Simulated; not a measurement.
Theory: DFT PBE, scalar-relativistic, plane waves, PAW. Settings: cutoff 420 eV, Γ-centred meshes spaced at most about 0.3 Å⁻¹, and about 0.25 Å⁻¹ or finer for metals (2π included), Gaussian smearing. No spin polarisation.

All energies are static (0 K, no zero-point motion).

Compare these two cells of ScB₂P₃, each relaxed at this level.

1. Space group P6/mmm (No. 191), hexagonal, a = 5.384 Å, c = 2.978 Å. Sc has 2 Sc at 2.98 Å, 12 P at 3.08 Å and 6 B at 3.11 Å; B is surrounded by 6 P at 2.15 Å, 5 B at 2.98–3.11 Å and 3 Sc at 3.11 Å; P has 4 B at 2.15 Å, 4 P at 2.69 Å, 2 P at 2.98 Å and 4 Sc at 3.08 Å.

2. Space group P4mm (No. 99), tetragonal, a = 3.377 Å, c = 6.688 Å. Sc has 5 B at 2.39–2.50 Å and 8 P at 2.85–2.91 Å; B on its first site is surrounded by 1 P at 1.85 Å, 4 Sc at 2.39 Å and 4 P at 2.71 Å; B on its second site has 1 Sc at 2.50 Å and 8 P at 2.53–2.54 Å; P on a site of symmetry 2mm has 4 P at 2.39 Å, 2 B at 2.54 Å, 2 B at 2.71 Å and 2 Sc at 2.85 Å; around P on a site of symmetry 4mm lie 1 B at 1.85 Å, 4 B at 2.53 Å and 4 Sc at 2.91 Å.

Question: Which form is favoured at zero pressure, and by what margin per atom?

Answer: Cell 1 is lower, by 43 meV/atom. Cell 1 has space group P6/mmm (No. 191), 12.5 Å³/atom and no gap on its mesh; cell 2 has space group P4mm (No. 99), 12.7 Å³/atom and no gap. The shortest distance is 2.15 Å (B–P) in cell 1 and 1.85 Å (B–P) in cell 2. Cell 2 holds P–P nets (shortest 2.39 Å); in cell 1 the shortest P–P distance is 2.69 Å, near bonding range too. Even the lower one lies +0.37 eV/atom against the reference forms of the elements (uncorrected), so neither is stable at this level. Both come from invented guesses. The lowest form computed isn't among them: it has space group I4/mmm (No. 139), 14.1 Å³/atom and lies 252 meV/atom below the best shown.

Cells relaxed within their symmetry can be saddle points. Some types were kept out of the candidates beforehand, so the set may lack a known form.
